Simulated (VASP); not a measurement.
# NaH: relaxation with set parts of the cell free, by functional and free to move

NaH, P1 (no. 1), 2 atoms in the cell.

| Functional | Free to move | Volume (Å³/atom) | Pressure in a fresh run at the final cell (GPa) | Pressure printed at the end of the relaxation (GPa) | Ionic steps, all stages | Electronic steps, all stages |
|---|---|---|---|---|---|---|
| AM05 | atoms | 13.112 | -0.70 | -0.70 | 7 | 51 |
| AM05 | atoms, shape and volume | 12.717 | 0.02 | 0.02 | 15 | 98 |
| AM05 | atoms and shape at fixed volume | 13.112 | 1.37 | 1.12 | 35 | 209 |
| AM05 | atoms and volume | 12.706 | 0.03 | 0.03 | 11 | 73 |
| AM05 | atoms and the z components of the lattice | 13.057 | -0.61 | -0.61 | 8 | 59 |
| AM05 | atoms and the x and y components of the lattice | 12.847 | -0.23 | -0.23 | 13 | 84 |
| PBE | atoms | 13.112 | -0.78 | -0.78 | 7 | 48 |
| PBE | atoms, shape and volume | 13.538 | 0.45 | -0.01 | 61 | 337 |
| PBE | atoms and shape at fixed volume | 13.112 | 1.34 | 1.02 | 41 | 230 |
| PBE | shape alone | 13.112 | 1.41 | 0.66 | 33 | 200 |
| PBE | shape and volume | 13.546 | 0.50 | 0.01 | 53 | 307 |
| PBE | volume alone | 12.759 | -0.07 | -0.05 | 8 | 57 |
| PBE | atoms and volume | 12.710 | -0.03 | -0.03 | 12 | 75 |
| PBE | atoms and the z components of the lattice | 13.042 | -0.66 | -0.66 | 9 | 59 |
| PBE | atoms and the x and y components of the lattice | 12.851 | -0.30 | -0.30 | 16 | 95 |
| PBE | atoms and the y and z components of the lattice | 13.732 | 0.51 | 0.38 | 84 | 459 |

Limits: the start was distorted on purpose (random strain, atoms moved at random), so the space group given is the start's and not the crystal's; rows 3, 8, 9, 10, 11, 16: atoms end with another number of neighbours than at the start, so this run may have left the structure it began in.

## Input of the first row

INCAR.step1:
```
SYSTEM = NaH
PREC     = Accurate       ! precision mode
ENCUT    = 350            ! plane-wave cutoff, eV
EDIFF    = 1E-6           ! SCF threshold, eV
ISMEAR   = 0              ! smearing method
SIGMA    = 0.05           ! smearing width, eV
LREAL    = .FALSE.        ! projectors in reciprocal space
LASPH    = .TRUE.         ! aspherical terms in the spheres
NELM     = 100            ! most SCF steps
ALGO     = Normal         ! electronic algorithm
LWAVE    = .FALSE.        ! write WAVECAR
LCHARG   = .FALSE.        ! write CHGCAR
GGA      = AM             ! functional
IBRION   = 2              ! ionic algorithm
NSW      = 60             ! ionic steps
ISIF     = 2              ! what is computed and relaxed
EDIFFG   = -0.01          ! ionic threshold
POTIM    = 0.5            ! step
ISYM     = 0            
KPAR     = 4             
```

INCAR.step3, as INCAR.step1 but for:
```
- IBRION = 2
- NSW = 60
- EDIFFG = -0.01
- POTIM = 0.5
+ NSW = 0
```

KPOINTS:
```
k-points
0
Gamma
  6 6 6
```

POSCAR.step1:
```
NaH
1.0
    2.9653360000     -0.0071150000     -0.0030510000
   -0.0071150000      2.9818780000      0.0151820000
   -0.0030510000      0.0151820000      2.9658980000
Na H
1 1
Direct
    0.0128850000     -0.0006540000     -0.0009060000
    0.4871150000      0.5006540000      0.5009060000
```

POSCAR.step3:
```
NaH
1.0
    2.9653360000     -0.0071150000     -0.0030510000
   -0.0071150000      2.9818780000      0.0151820000
   -0.0030510000      0.0151820000      2.9658980000
Na H
1 1
Direct
    0.0012680151      0.9994630180      0.9997491724
    0.4987319849      0.5005369820      0.5002508276
```

Commands (each step's output is kept before the next begins):
```
cat potpaw_PBE.64/Na_pv/POTCAR potpaw_PBE.64/H/POTCAR > POTCAR
cp INCAR.step1 INCAR
cp POSCAR.step1 POSCAR
mpirun -np 4 vasp_std > vasp.out
cp CONTCAR POSCAR
mpirun -np 4 vasp_std > vasp.out
cp CONTCAR POSCAR
cp INCAR.step3 INCAR
cp POSCAR.step3 POSCAR
mpirun -np 4 vasp_std > vasp.out
```

Changes of the last row against the first:
```
(step 1)
- GGA = AM
- NSW = 60
- ISIF = 2
+ NSW = 80
+ ISIF = 3
+ LATTICE_CONSTRAINTS = .FALSE. .TRUE. .TRUE.
(step 2)
- GGA = AM
- NSW = 60
- ISIF = 2
+ NSW = 80
+ ISIF = 3
+ LATTICE_CONSTRAINTS = .FALSE. .TRUE. .TRUE.
(step 3)
- GGA = AM
```

VASP 6.6.1 took 16 s on 4 cores (Intel Xeon Platinum 8488C (Sapphire Rapids)), a shared host.
